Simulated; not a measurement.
**Is this Ga5BAs6 stable against decomposition?**

Method: DFT PBE, scalar-relativistic, plane waves, PAW. Settings: cutoff 420 eV, Γ-centred meshes spaced at most about 0.3 Å⁻¹ (2π included), Gaussian smearing. No spin polarisation.

Formation energies are uncorrected and refer to the elements' standard structures at the same level.

All energies are static (0 K, no zero-point motion). The reference form of As is held partly by dispersion forces, which this level lacks.

The competitors are the elements and 4 reference phases of this chemical system (from databases or known types: B6As, BAs, Ga3As, GaAs), relaxed at the same level; other known phases may be missing.

The candidate was reached from: Ga and B ordered on zinc blende sites.

```xyz
12
Lattice="3.9348 0.0000 0.0000 0.0000 3.9348 0.0000 0.0000 0.0000 16.9691" Properties=species:S:1:pos:R:3 pbc="T T T"
Ga    0.0000    0.0000   14.3726
Ga    0.0000    0.0000    2.5966
Ga    1.9674    1.9674    5.5382
Ga    0.0000    0.0000    8.4846
Ga    1.9674    1.9674   11.4309
B     1.9674    1.9674    0.0000
As    1.9674    0.0000   15.8579
As    0.0000    1.9674    1.1112
As    1.9674    0.0000    4.0647
As    0.0000    1.9674    7.0111
As    1.9674    0.0000    9.9580
As    0.0000    1.9674   12.9044
```

Question: Into what would it decompose?

Answer: Its formation energy is -0.197 eV/atom. The lowest competing mixture at this composition is this:

```json
{"phase": "As", "space group": "-", "source": "element", "share of atoms": "0.0694", "ΔE_f (eV/atom)": "-0.0010"}
{"phase": "B6As", "space group": "R-3m (No. 166)", "source": "Materials Project", "share of atoms": "0.0972", "ΔE_f (eV/atom)": "-0.174"}
{"phase": "GaAs", "space group": "F-43m (No. 216)", "source": "COD", "share of atoms": "0.8333", "ΔE_f (eV/atom)": "-0.352"}
```

The lowest database cell of As (-0.0010) lies slightly below the reference, hence the non-zero entry.

The mixture lies at -0.310 eV/atom, and the candidate lies 113 meV/atom above it. The candidate matches no cell in the subsets of the Crystallography Open Database and the Materials Project at hand. It is metastable at best. Whether it is a true minimum wasn't tested by phonons.
